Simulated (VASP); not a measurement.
**Results of a VASP single-point calculation on AlAs (strained zincblende)**

POSCAR

```
Al As
 1.0000000000000000
     0.0000000000000000    2.8673138842000001    2.8117171924000002
     2.8673138842000001    0.0000000000000000    2.8117171924000002
     2.8673138842000001    2.8673138842000001    0.0000000000000000
 Al  As
   1   1
Cartesian
  0.0000000000000000  0.0000000000000000  0.0000000000000000
  1.4336569421000001  1.4336569421000001  1.4058585962000001
```

```json
{
 "gap between bands v and c": "1.69 eV",
 "least direct gap": "2.47 eV"
}
```

Band v is the last that the valence electrons fill when counted band by band, and c is the next. Levels in eV from the top of v:

| point | v−1 | v | c | c+1 |
| --- | --- | --- | --- | --- |
| Γ | -0.10 | 0.00 | 2.47 | 4.59 |
| X | -2.35 | -2.35 | 1.69 | 2.49 |
| K | -3.48 | -1.84 | 2.62 | 5.41 |
| L | -0.98 | -0.82 | 2.50 | 4.94 |
| W | -3.25 | -2.88 | 4.58 | 5.91 |

Problem. Which of these levels of theory gave these results?
A. PBE
B. PBE with spin–orbit coupling
C. r²SCAN
D. LDA
E. PBE0
F. PBEsol
G. HSE06

Solution. C.

The INCAR was:

```
PREC = Accurate
METAGGA = R2SCAN
EDIFF = 1E-7
IBRION = -1
LASPH = .TRUE.
LWAVE = .FALSE.
ISIF = 2
SIGMA = 0.01
LCHARG = .FALSE.
ENCUT = 520
ISMEAR = 0
NBANDS = 11
NSW = 0
LREAL = .FALSE.
ALGO = Normal
NELM = 120
```

The r2SCAN single point behind this (2 atoms in its input) needed 95 s (wall time) on one MPI rank of Intel Xeon Platinum 8488C. The command was `mpirun -np 1 vasp_std`. The host was shared with other jobs, which can slow a run.
